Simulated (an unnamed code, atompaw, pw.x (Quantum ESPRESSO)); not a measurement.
**What a changed setting does to a pw.x run (fcc Hf)**

Potential: PAW, atompaw 4.2.0.5, PBE; core [Kr] 4d10 4f14, reference 5s2 5p6 5d2 6s2 6p0; waves: 5s (bound): rc 1.35 bohr; 6s (bound): rc 2.65 bohr; 5p (bound): rc 2.20 bohr; 6p (bound, empty): rc 2.65 bohr; 5d (bound): rc 2.65 bohr; 5d channel at 2.25 Ry: rc 2.65 bohr; local part: bessel scheme, radius 1.85 bohr; core correction: smooth core density matched at 1.80 bohr; augmentation: sinc compensation charge, radius 2.35 bohr; PAW radius 2.65 bohr; waves and projectors: custom polynom2 7 10 vanderbiltortho.

The reference run (k-mesh 13³, cutoffs 70/700 Ry, Fermi–Dirac 0.01 Ry, mixing_beta 0.4, conv_thr 1e-9, no spin) gives 0.05 GPa at 22.681 Å³/atom, where all-electron LAPW gives -0.23 GPa. This run, with its own iteration cap, changes conv_thr to 1.0, a wrong or extreme entry chosen on purpose.

```
&control
  calculation='scf', prefix='x', pseudo_dir='./', outdir='./tmp', tstress=.true., disk_io='none'
/
&system
  ibrav=0, nat=1, ntyp=1, ecutwfc=70, ecutrho=700, nbnd=14,
  occupations='smearing', smearing='fd', degauss=0.01
/
&electrons
  conv_thr=1, mixing_beta=0.4, electron_maxstep=70
/
ATOMIC_SPECIES
Hf 1.0 Hf.UPF
CELL_PARAMETERS angstrom
  0.00000000 2.24669474 2.24669474
  2.24669474 0.00000000 2.24669474
  2.24669474 2.24669474 0.00000000
ATOMIC_POSITIONS crystal
Hf 0.0000 0.0000 0.0000
K_POINTS automatic
13 13 13 0 0 0
```

```bash
pw.x < Hf.scf.in > Hf.scf.out
```

Problem. How does the run end?

Solution. It converges in 1 iterations; the free energy moves by +61.8 meV/atom and the pressure by -132.47 GPa. The result is not a property of the crystal.

```
Message from routine setup:
     using ibrav=0 with symmetry is DISCOURAGED, use correct ibrav instead
     lattice parameter (alat)  =       6.0042  a.u.
     unit-cell volume          =     153.0590 (a.u.)^3
     number of electrons       =        12.00
     number of Kohn-Sham states=           14
     kinetic-energy cutoff     =      70.0000  Ry
     charge density cutoff     =     700.0000  Ry
     scf convergence threshold =      1.0E+00
     Exchange-correlation= SLA PW PBX PBC
     number of k points=    84  Fermi-Dirac smearing, width (Ry)=  0.0100
     iteration #  1     ecut=    70.00 Ry     beta= 0.40
     the Fermi energy is    14.1954 ev
!    total energy              =    -696.21021546 Ry
     estimated scf accuracy    <       0.01911926 Ry
     smearing contrib. (-TS)   =      -0.00643846 Ry
     The total energy is F=E-TS. E is the sum of the following terms:
     one-electron contribution =     -16.55250976 Ry
     hartree contribution      =      15.49240616 Ry
     xc contribution           =     -14.76179141 Ry
     ewald contribution        =     -77.75276395 Ry
     one-center paw contrib.   =    -602.62911803 Ry
     convergence has been achieved in   1 iterations
          total   stress  (Ry/bohr**3)                   (kbar)     P=    -1324.17
     Message from routine punch:
     Nothing written, as per user request (disk_io='none')
```

The run took about 9.5 s on one core of a shared host (AMD EPYC 7R43 64-Core Processor, 256 threads, 1004 GiB, load 39).

The version of Quantum ESPRESSO was 7.5.
